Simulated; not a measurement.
A trial structure of NbVTe₄ was built thus: species swapped into a database cell of TaTiTe4 (P-3m1, No. 164), with V on the Ti sites and Nb on the Ta sites. Its size is a rough estimate.

Space group P-3m1 (No. 164). a = 3.729 Å, b = 3.729 Å, c = 14.106 Å, α = 90.00°, β = 90.00°, γ = 120.00°
| atom | site | symmetry | x | y | z |
| --- | --- | --- | --- | --- | --- |
| Nb | 1a | -3m. | 0.0000 | 0.0000 | 0.0000 |
| V | 1b | -3m. | 0.0000 | 0.0000 | 0.5000 |
| Te | 2d | 3m. | 0.6667 | 0.3333 | 0.8719 |
| Te | 2d | 3m. | 0.6667 | 0.3333 | 0.3771 |

The calculation used DFT PBE, scalar-relativistic, plane waves, PAW. Cutoff 420 eV, Gaussian smearing, Γ-centred meshes. Cell and atoms relax first on a coarse mesh, the cell is then made exact in the group found at 0.06 to 0.08 Å, and last on a converged mesh; the steps can't lower the symmetry of their start. Collinear spin, starting moments V 2.0 μB.

A guess keeps its type if space group and coordination stay and the shape of the cell changes little (axis ratios within about 15 %, angles within 6°); the volume may change.

**Question.** Will the relaxed cell still be of the starting type?

**Answer.** It keeps its type. The symmetry stays P-3m1 (No. 164). The volume per atom stays near 28.2 Å³. The shortest distance goes from 2.76 Å (V–Te) to 2.72 Å (V–Te). The ratio c/a of the conventional cell changes by a factor of 1.05. Counting neighbours within 15 % of an atom's shortest distance, the start has Nb 6, Te 3, V 6 and the end Nb 6, Te 3, V 6.

The last run used collinear spin, a 12×12×2 mesh (in the run's order of axes) for its 6-atom cell and Gaussian smearing of 0.10 eV. No dispersion correction is applied, so the spacing and binding between layers, chains or molecules are poorly described. These runs have no spin–orbit coupling, which can matter for Te. Another magnetic order may lie lower. A structure relaxed within its symmetry needn't be a true minimum.

Time and hardware: of two of the runs behind this (PBE cell relaxation; inputs of 6 atoms), the shorter needed 43 s of wall time and the longer 2 min, on one thread of AMD EPYC 9R45 (Zen 5). Launch command: `dft run input.yaml --threads 1 --pin off --max-ram 2560MiB --backend cpu --events-out ev --progress --plain --runs-dir out`. The hosts were shared, and the program was a development build.
